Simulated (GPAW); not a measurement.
Input of a GPAW 26.7.0 run:

Contents of run.py:

```python
from ase import Atoms
from ase.dft.bandgap import bandgap
from ase.io import write
from ase.units import GPa
from gpaw import GPAW, PW, setup_paths

setup_paths.insert(0, '.')

atoms = Atoms(['Co', 'Co', 'S', 'S'],
              cell=[[3.10979757, 3.10979757, 0.0],
                    [-3.10979757, 3.10979757, 0.0],
                    [0.0, 0.0, 3.10979757]],
              scaled_positions=[[0.0, 0.0, 0.0],
                                [0.5, 0.5, 0.0],
                                [0.5, 0.0, 0.5],
                                [0.0, 0.5, 0.5]],
              pbc=True)
atoms.set_initial_magnetic_moments([2.0, -2.0, 0.0, 0.0])

calc = GPAW(mode=PW(600),
            xc='PBEsol',
            kpts={'size': (4, 4, 6), 'gamma': True},
            occupations={'name': 'methfessel-paxton', 'order': 0, 'width': 0.05},
            setups={'Co': ':d,7.0'},
            nbands=30,
            convergence={'density': 1e-05, 'energy': 1e-05},
            maxiter=150,
            txt='gpaw.txt')
atoms.calc = calc
energy = atoms.get_potential_energy()
forces = atoms.get_forces()
stress = atoms.get_stress()
calc.write('gs.gpw')
write('result.traj', atoms)
print(f'Energy: {energy:.6f} eV')
print('Forces (eV/A):')
print(forces.round(4))
print('Stress (GPa):', (stress / GPa).round(3))
print('Moments:', calc.get_magnetic_moments().round(3))
print('Fermi level:', round(calc.get_fermi_level(), 4), 'eV')
print(f'Gap: {bandgap(calc)[0]:.4f} eV, direct: {bandgap(calc, direct=True)[0]:.4f} eV')
```

Potentials or basis: PAW data sets generated in the run's folder for this functional, pw.

Command:

```bash
$ gpaw-setup -f PBEsol Co S
$ OMP_NUM_THREADS=1 python run.py
```

(1) Estimate the pressure.

(2) Estimate the site moments.

(3) What does it give for the band gap on the k mesh?

(4) Estimate the net moment.

Answers

(1) 2.0 GPa.

(2) Co +2.68, -2.68; S -0.00 μB.

(3) none (metal or under the smearing width).

(4) 0.00 μB per cell.

Run time: a run of the PBEsol+U single point behind this (4 atoms in its input) took 66 s of wall time on one thread of Arm Neoverse V2. The host was shared with other jobs.
